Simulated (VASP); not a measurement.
**A VASP 6.6.1 relaxation on AlP**

INCAR

```
LCHARG = .FALSE.
SIGMA = 0.02
LASPH = .TRUE.
EDIFF = 1E-7
NSW = 40
IBRION = 2
ENCUT = 600
LWAVE = .FALSE.
NELM = 120
NBANDS = 11
ISIF = 5
ISMEAR = -1
PREC = Accurate
LREAL = .FALSE.
GGA = CA
EDIFFG = -5E-3
```

KPOINTS

```
KPOINTS created by Atomic Simulation Environment
0
Gamma
8 8 8
0 0 0
```

POSCAR

```
Al P
 1.0000000000000000
     0.0000000000000000    2.7537906549114881    2.7537906549114881
     2.7537906549114881   -0.0000000000000000    2.7537906549114881
     2.7537906549114881    2.7537906549114881    0.0000000000000000
 Al  P
   1   1
Cartesian
  0.0000000000000000  0.0000000000000000 -0.0000000000000000
  1.3768953274557441  1.3768953274557441  1.3768953274557441
```

The recommended LDA PAW datasets give the neutral cell 8 valence electrons.

Command

```
mpirun -np 1 vasp_std
```

**Question.** Predict the outcome of this run.

**Answer.** It converged. Results: relaxed cell vector lengths 3.894, 3.894, 3.894 Å; relaxed cell volume 41.77 Å³.

OSZICAR

```
N       E                     dE             d eps       ncg     rms          rms(c)
DAV:   1     0.139814943220E+02    0.13981E+02   -0.34369E+03   638   0.637E+02
DAV:   2    -0.106638625285E+02   -0.24645E+02   -0.23531E+02   852   0.953E+01
DAV:   3    -0.118046120535E+02   -0.11407E+01   -0.11388E+01   808   0.200E+01
DAV:   4    -0.118148207189E+02   -0.10209E-01   -0.10208E-01   798   0.231E+00
DAV:   5    -0.118149595254E+02   -0.13881E-03   -0.13880E-03   803   0.255E-01    0.451E+00
DAV:   6    -0.114609437980E+02    0.35402E+00   -0.70469E-01   721   0.303E+00    0.278E+00
DAV:   7    -0.114007654759E+02    0.60178E-01   -0.21014E-01   783   0.179E+00    0.139E+00
DAV:   8    -0.113955083339E+02    0.52571E-02   -0.16714E-02   737   0.591E-01    0.192E-01
DAV:   9    -0.113953403927E+02    0.16794E-03   -0.12027E-03   743   0.174E-01    0.659E-02
DAV:  10    -0.113953562505E+02   -0.15858E-04   -0.43981E-05   778   0.343E-02    0.202E-02
DAV:  11    -0.113953594317E+02   -0.31813E-05   -0.55705E-06   752   0.130E-02    0.110E-02
DAV:  12    -0.113953592427E+02    0.18899E-06   -0.97011E-07   757   0.418E-03    0.947E-04
DAV:  13    -0.113953592467E+02   -0.39700E-08   -0.38669E-08   469   0.114E-03
   1 F= -.11395359E+02 E0= -.11395359E+02  d E =-.113954E+02
```

Standard output (part)

```
POSCAR found type information on POSCAR AlP
 POSCAR found :  2 types and       2 ions
 LDA part: xc-table for (Slater(with rela. corr.)+CA(PZ))
 , standard interpolation
 POSCAR, INCAR and KPOINTS ok, starting setup
 WAVECAR not read
 entering main loop
 curvature:   0.00 expect dE= 0.000E+00 dE for cont linesearch  0.000E+00
 search vector abs. value=  0.100E-09
 reached required accuracy - stopping structural energy minimisation
```

On sound settings the LDA relaxation ends at 40.14 Å³.

Timing: the VASP run behind this (2 atoms in its input) took 8 s on one MPI rank of Intel Xeon Platinum 8488C. The host was shared with other jobs.
